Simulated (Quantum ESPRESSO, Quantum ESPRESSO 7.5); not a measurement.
# silicene, 1 layer, stepped through the field along the normal

Aim: how the results for silicene, 1 layer change with the field along the normal.

Program: Quantum ESPRESSO 7.5. Level of theory: plane-wave DFT, PBE, PseudoDojo fully relativistic norm-conserving pseudopotentials (geometry by pw.x at PBE-D3(BJ), GBRV ultrasoft). Results are calculated unless marked as measured.

### 1. Starting point

The cell holds 2 atoms: 2 Si. Cell: a = 3.870 Å, b = 3.870 Å, c = 17.450 Å, α = 90.0°, β = 90.0°, γ = 120.0°. It derives from Si. Vacuum lies along c.

Set-up: Cell and atoms are relaxed without a field with a D3(BJ) correction and then held. Sawtooth field with dipole correction, 17 Å of vacuum in the starting cell, Fermi-Dirac smearing of 0.002 Ry; bands along a path at each field. Spin-orbit coupling with fully relativistic files.

Members -0.1, 0.2 and -0.2 took the same steps and show in the table alone.

### 2. Relaxing cell and ions of the reference

What the set-up leaves free in this member is relaxed.

Input file ref.relax.in:

```
&control
  prefix = 'ref.relax'
  outdir = './out'
  pseudo_dir = './pseudo'
  nstep = 80
  forc_conv_thr = 0.0004
  calculation = 'vc-relax'
  etot_conv_thr = 1e-06
/
&system
  ibrav = 0
  nat = 2
  ntyp = 1
  ecutwfc = 50
  ecutrho = 250
  vdw_corr = 'grimme-d3'
  dftd3_version = 4
  occupations = 'smearing'
  smearing = 'fd'
  degauss = 0.004
/
&electrons
  conv_thr = 1e-09
  mixing_beta = 0.4
  electron_maxstep = 120
  mixing_mode = 'plain'
/
&ions
/
&cell
  cell_dofree = '2Dxy'
  press_conv_thr = 0.3
/
ATOMIC_SPECIES
  Si  28.0850  si_pbe_v1.uspp.F.UPF
CELL_PARAMETERS angstrom
  3.87000000000000 0.00000000000000 0.00000000000000
  -1.93500000000000 3.35151831264578 0.00000000000000
  0.00000000000000 0.00000000000000 17.45000000000000
ATOMIC_POSITIONS crystal
  Si  0.666666666700 0.333333333300 0.487106017192
  Si  0.333333333300 0.666666666700 0.512893982808
K_POINTS automatic
  12 12 1 0 0 0
```

Launch:

```bash
OMP_NUM_THREADS=1 mpirun -n 4 pw.x -nk 4 -in ref.relax.in > ref.relax.out
```

The log of the run:

```text
Program PWSCF v.7.5 starts
[citation notice left out]

     Parallel version (MPI & OpenMP), running on       4 processor cores
     Number of MPI processes:                 4
     Threads/MPI process:                     1

     MPI processes distributed on     1 nodes
[...]
Current dimensions of program PWSCF are:
     Max number of different atomic species (ntypx) = 10
     Max number of k-points (npk) =  40000
     Max angular momentum in pseudopotentials (lmaxx) =  4
     Message from routine setup:
     using ibrav=0 with symmetry is DISCOURAGED, use correct ibrav instead

     K-points division:     npool     =       4
     Subspace diagonalization in iterative solution of the eigenvalue problem:
     a serial algorithm will be used

     G-vector sticks info
     --------------------
     sticks:   dense  smooth     PW     G-vecs:    dense   smooth      PW
     Sum         925     745    211               101997    73073   11523

     Using Slab Decomposition

     bravais-lattice index     =            0
     lattice parameter (alat)  =       7.3132  a.u.
     unit-cell volume          =    1527.3712 (a.u.)^3
     number of atoms/cell      =            2
     number of atomic types    =            1
     number of electrons       =         8.00
     number of Kohn-Sham states=            8
     kinetic-energy cutoff     =      50.0000  Ry
     charge density cutoff     =     250.0000  Ry
     scf convergence threshold =      1.0E-09
     mixing beta               =       0.4000
     number of iterations used =            8  plain     mixing
     energy convergence thresh.=      1.0E-06
     force convergence thresh. =      4.0E-04
     press convergence thresh. =      3.0E-01
     Exchange-correlation= SLA  PW   PBE  PBE
                           (   1   4   3   4   0   0   0)
     nstep                     =           80

     celldm(1)=   7.313240  celldm(2)=   0.000000  celldm(3)=   0.000000
     celldm(4)=   0.000000  celldm(5)=   0.000000  celldm(6)=   0.000000

     crystal axes: (cart. coord. in units of alat)
               a(1) = (   1.000000   0.000000   0.000000 )
               a(2) = (  -0.500000   0.866025   0.000000 )
               a(3) = (   0.000000   0.000000   4.509044 )

     reciprocal axes: (cart. coord. in units 2 pi/alat)
               b(1) = (  1.000000  0.577350 -0.000000 )
               b(2) = (  0.000000  1.154701  0.000000 )
               b(3) = (  0.000000 -0.000000  0.221777 )

     PseudoPot. # 1 for Si read from file:
     ./pseudo/si_pbe_v1.uspp.F.UPF
     Pseudo is Ultrasoft + core correction, Zval =  4.0
     Generated by new atomic code, or converted to UPF format
     Using radial grid of  899 points,  6 beta functions with:
                l(1) =   0
                l(2) =   0
                l(3) =   1
                l(4) =   1
                l(5) =   2
                l(6) =   2
     Q(r) pseudized with  8 coefficients,  rinner =    0.900   0.900   0.900
                                                       0.900   0.900

     atomic species   valence    mass     pseudopotential
     Si                4.00    28.08500     Si( 1.00)

     12 Sym. Ops., with inversion, found

   Cartesian axes

     site n.     atom                  positions (alat units)
         1        Si     tau(   1) = (   0.5000000   0.2886751   2.1963824  )
         2        Si     tau(   2) = (  -0.0000000   0.5773503   2.3126615  )

     --------------------------------------------
     DFT-D3 Dispersion Correction (3-body terms):
     --------------------------------------------
       Reference C6 values for interpolation:

         atom   Coordination number   C6
         Si         0.000           635.71
         Si         0.951           540.53
         Si         1.944           466.25
         Si         2.941           443.01
         Si         3.868           299.55

       Values used:

         atom   Coordination number  R0_AB[au]  C6      C8
         Si         2.982            3.583    436.62  31229.72
         Si         2.982            3.583    436.62  31229.72

         Molecular C6 ( Ry / a.u.^6 ) =      1746.47

     number of k points=    19  Fermi-Dirac smearing, width (Ry)=  0.0040
                       cart. coord. in units 2pi/alat
        k(    1) = (   0.0000000   0.0000000   0.0000000), wk =   0.0138889
        k(    2) = (   0.0000000   0.0962250   0.0000000), wk =   0.0833333
        k(    3) = (   0.0000000   0.1924501   0.0000000), wk =   0.0833333
        k(    4) = (   0.0000000   0.2886751   0.0000000), wk =   0.0833333
        k(    5) = (   0.0000000   0.3849002   0.0000000), wk =   0.0833333
        k(    6) = (   0.0000000   0.4811252   0.0000000), wk =   0.0833333
        k(    7) = (   0.0000000  -0.5773503   0.0000000), wk =   0.0416667
        k(    8) = (   0.0833333   0.1443376   0.0000000), wk =   0.0833333
        k(    9) = (   0.0833333   0.2405626   0.0000000), wk =   0.1666667
        k(   10) = (   0.0833333   0.3367877   0.0000000), wk =   0.1666667
[...]
k(   19) = (   0.3333333   0.5773503   0.0000000), wk =   0.0277778

     Dense  grid:   101997 G-vectors     FFT dimensions: (  40,  40, 180)

     Smooth grid:    73073 G-vectors     FFT dimensions: (  36,  36, 150)

     Estimated max dynamical RAM per process >     154.98 MB

     Estimated total dynamical RAM >     545.22 MB

     Initial potential from superposition of free atoms

     starting charge       7.9987, renormalised to       8.0000

     negative rho (up, down):  1.263E-04 0.000E+00
     Starting wfcs are    8 randomized atomic wfcs

     total cpu time spent up to now is        0.7 secs

     per-process dynamical memory:    73.4 Mb

     Self-consistent Calculation

     iteration #  1     ecut=    50.00 Ry     beta= 0.40
     Davidson diagonalization with overlap
     ethr =  1.00E-02,  avg # of iterations =  4.3

     Threshold (ethr) on eigenvalues was too large:
     Diagonalizing with lowered threshold

     Davidson diagonalization with overlap
     ethr =  7.71E-04,  avg # of iterations =  1.4

     negative rho (up, down):  1.254E-04 0.000E+00

     total cpu time spent up to now is        2.2 secs

     total energy              =     -19.12840739 Ry
     estimated scf accuracy    <       0.06565766 Ry

     iteration #  2     ecut=    50.00 Ry     beta= 0.40
[...]
negative rho (up, down):  1.407E-04 0.000E+00

[...]
total energy              =     -19.12531232 Ry
     estimated scf accuracy    <       0.01561977 Ry

[...]
Total force =     0.000224     Total SCF correction =     0.000000

     Computing stress (Cartesian axis) and pressure

     negative rho (up, down):  1.649E-04 0.000E+00
          total   stress  (Ry/bohr**3)                   (kbar)     P=       -1.70
  -0.00001727   0.00000000   0.00000000           -2.54        0.00        0.00
  -0.00000000  -0.00001727   0.00000000           -0.00       -2.54        0.00
   0.00000000   0.00000000  -0.00000006            0.00        0.00       -0.01

     Energy error            =      3.4E-05 Ry
     Gradient error          =      1.6E-04 Ry/Bohr
     Cell gradient error     =      2.5E+00 kbar

     number of scf cycles    =   3
     number of bfgs steps    =   2

     enthalpy           old  =     -19.1272608827 Ry
     enthalpy           new  =     -19.1272950347 Ry

     CASE: enthalpy          _new < enthalpy          _old

     new trust radius        =       0.0070873445 bohr
     new conv_thr            =            1.0E-11 Ry

     new unit-cell volume =   1521.08257 a.u.^3 (   225.40118 Ang^3 )
     density =      0.41381 g/cm^3

CELL_PARAMETERS (angstrom)
   3.862024837   0.000000000   0.000000000
  -1.931012419   3.344611619   0.000000000
   0.000000000   0.000000000  17.450000000

ATOMIC_POSITIONS (crystal)
Si               0.6666666667        0.3333333333        0.4871051321
Si               0.3333333333        0.6666666667        0.5128948679

[...]
NEW-OLD atomic charge density approx. for the potential
     New effective cutoffs (rho, wfc):  250.85   50.20

     negative rho (up, down):  1.686E-04 0.000E+00

     total cpu time spent up to now is       18.1 secs

     per-process dynamical memory:    79.6 Mb

[...]
!    total energy              =     -19.12733787 Ry
[...]
Total force =     0.000543     Total SCF correction =     0.000001
[...]
number of bfgs steps    =   3
[...]
new trust radius        =       0.0106310168 bohr
[...]
!    total energy              =     -19.12738373 Ry
[...]
Total force =     0.000987     Total SCF correction =     0.000001
[...]
number of bfgs steps    =   4
[...]
new trust radius        =       0.0159465252 bohr
[...]
!    total energy              =     -19.12741272 Ry
[...]
Total force =     0.001571     Total SCF correction =     0.000001
[...]
number of bfgs steps    =   5
[...]
new trust radius        =       0.0016973334 bohr
[...]
!    total energy              =     -19.12741540 Ry
[...]
Total force =     0.001519     Total SCF correction =     0.000000
[...]
number of bfgs steps    =   6
[...]
WARNING: bfgs curvature condition failed, Theta= 0.979
     new trust radius        =       0.0018670667 bohr
[...]
!    total energy              =     -19.12741880 Ry
[...]
Total force =     0.001389     Total SCF correction =     0.000001
[...]
number of bfgs steps    =   7
[...]
new trust radius        =       0.0028006001 bohr
[...]
!    total energy              =     -19.12742334 Ry
[...]
Total force =     0.001155     Total SCF correction =     0.000000
[...]
number of bfgs steps    =   8
[...]
new trust radius        =       0.0042009001 bohr
[...]
!    total energy              =     -19.12742856 Ry
[...]
Total force =     0.000766     Total SCF correction =     0.000000
[...]
number of bfgs steps    =   9
[...]
new trust radius        =       0.0063013502 bohr
[...]
!    total energy              =     -19.12743226 Ry
[...]
Total force =     0.000129     Total SCF correction =     0.000000
[...]
number of bfgs steps    =  10
[...]
new trust radius        =       0.0010426135 bohr
[...]
!    total energy              =     -19.12743238 Ry
[...]
Total force =     0.000004     Total SCF correction =     0.000000
[...]
Self-consistent Calculation

     iteration #  1     ecut=    50.00 Ry     beta= 0.40
     Davidson diagonalization with overlap
     c_bands:  1 eigenvalues not converged
     ethr =  1.00E-06,  avg # of iterations = 17.6

     negative rho (up, down):  1.255E-04 0.000E+00

     total cpu time spent up to now is       70.3 secs

     total energy              =     -19.12814701 Ry
     estimated scf accuracy    <       0.07125524 Ry

[...]
iteration # 10     ecut=    50.00 Ry     beta= 0.40
[...]
negative rho (up, down):  1.592E-04 0.000E+00

[...]
End of self-consistent calculation

          k = 0.0000 0.0000 0.0000 (  9009 PWs)   bands (ev):

   -13.7351  -5.8212  -3.8148  -3.8148  -0.5610  -0.0900   0.4246   0.4246

          k =-0.0000 0.0968 0.0000 (  8990 PWs)   bands (ev):

   -13.6531  -5.7634  -4.4206  -3.9617  -0.1905  -0.0336   0.5286   0.7288

          k =-0.0000 0.1937 0.0000 (  8960 PWs)   bands (ev):

   -13.4088  -5.8993  -5.2718  -4.2983  -0.4230   0.0958   1.5308   1.6283

          k =-0.0000 0.2905 0.0000 (  8984 PWs)   bands (ev):

   -13.0088  -7.0538  -5.0346  -4.6635  -0.8719   0.0330   1.7614   2.6348

          k =-0.0000 0.3873 0.0000 (  9020 PWs)   bands (ev):

   -12.4707  -8.2592  -4.9631  -4.5419  -1.2682  -0.5844   1.9019   3.1972

          k =-0.0000 0.4842 0.0000 (  9024 PWs)   bands (ev):

   -11.8559  -9.2921  -5.1547  -3.9766  -1.6489  -1.2702   2.4672   4.0362

[...]
the Fermi energy is    -2.6147 ev

!    total energy              =     -19.12742985 Ry
     estimated scf accuracy    <          3.4E-12 Ry
     smearing contrib. (-TS)   =      -0.00015489 Ry
     internal energy E=F+TS    =     -19.12727496 Ry

     The total energy is F=E-TS. E is the sum of the following terms:
     one-electron contribution =     -67.94924108 Ry
     hartree contribution      =      34.98967321 Ry
     xc contribution           =      -8.47049521 Ry
     ewald contribution        =      22.33100034 Ry
     DFT-D3 Dispersion         =      -0.02821223 Ry

     convergence has been achieved in  10 iterations

     negative rho (up, down):  1.592E-04 0.000E+00

     Forces acting on atoms (cartesian axes, Ry/au):

     atom    1 type  1   force =     0.00000000    0.00000000   -0.00000231
     atom    2 type  1   force =     0.00000000    0.00000000    0.00000231

     Total force =     0.000003     Total SCF correction =     0.000001
     SCF correction compared to forces is large: reduce conv_thr to get better values

     Computing stress (Cartesian axis) and pressure

     negative rho (up, down):  1.592E-04 0.000E+00
          total   stress  (Ry/bohr**3)                   (kbar)     P=        0.01
   0.00000015   0.00000000   0.00000000            0.02        0.00        0.00
   0.00000000   0.00000015   0.00000000            0.00        0.02        0.00
   0.00000000   0.00000000  -0.00000015            0.00        0.00       -0.02

[...]
=------------------------------------------------------------------------------=
   JOB DONE.
=------------------------------------------------------------------------------=
```

It took 79 s on 4 MPI ranks of Arm Neoverse V2, shared host; peak memory 0.72 GiB; 5.2 min of CPU time.

Relaxation path:

| step | energy less that of the first step (eV) | largest force (eV/Å) | volume (Å³) |
| --- | --- | --- | --- |
| 1 | 0.0000 | 0.0041 | 226.33 |
| 2 | -0.0005 | 0.0001 | 226.08 |
| 3 | -0.0009 | 0.0041 | 225.81 |
| 4 | -0.0015 | 0.0099 | 225.40 |
| 5 | -0.0021 | 0.0179 | 224.79 |
| 6 | -0.0025 | 0.0286 | 223.87 |
| 7 | -0.0026 | 0.0276 | 223.77 |
| 8 | -0.0026 | 0.0253 | 223.70 |
| 9 | -0.0027 | 0.0210 | 223.63 |
| 10 | -0.0028 | 0.0139 | 223.57 |
| 11 | -0.0028 | 0.0024 | 223.50 |
| 12 | -0.0028 | 0.0001 | 223.51 |
| 13 | -0.0028 | 0.0001 | 223.51 |

| cell as run | before | after | change |
| --- | --- | --- | --- |
| a (Å) | 3.870 | 3.846 | -0.6 % |
| b (Å) | 3.870 | 3.846 | -0.6 % |

The atoms that moved most (Å, along periodic axes as changes of fractional coordinates times the final cell, across vacuum about the mean position):

| atom | dx | dy | dz | length |
| --- | --- | --- | --- | --- |
| Si1 | 0.000 | 0.000 | -0.011 | 0.011 |
| Si2 | 0.000 | 0.000 | 0.011 | 0.011 |

The relaxed structure:

```cif
data_structure
_symmetry_space_group_name_H-M 'P 1'
_symmetry_Int_Tables_number 1
_cell_length_a 3.8458
_cell_length_b 3.8458
_cell_length_c 17.4500
_cell_angle_alpha 90.000
_cell_angle_beta 90.000
_cell_angle_gamma 120.000
_cell_volume 223.51
loop_
_atom_site_label
_atom_site_type_symbol
_atom_site_fract_x
_atom_site_fract_y
_atom_site_fract_z
_atom_site_occupancy
Si1 Si 0.66667 0.33333 0.48648 1
Si2 Si 0.33333 0.66667 0.51352 1
```

 The last row is no step: it is a fresh SCF in the final cell with a new plane-wave basis, +0 meV from the row before.

This step gave:

* free energy: -260.2419 eV
* energy at zero smearing: -260.2409 eV
* Fermi energy: -2.615 eV

(Part 1 of 4 ends here.)

[Logs are printed without paths, hosts, clocks, repeated set-up lines and the standing remarks that a program may print on its own settings, such as how far it seeks lower states.]

[Hosts, paths, dates, database ids (printed as entryN), source tags and the programs' standing remarks are cut or masked in the printed files.]

[Maps of the electrostatic potential energy from the unnamed code leave out the sawtooth potential of an applied field or a dipole correction, so their vacuum need not be flat; planar profiles and work functions include it.]
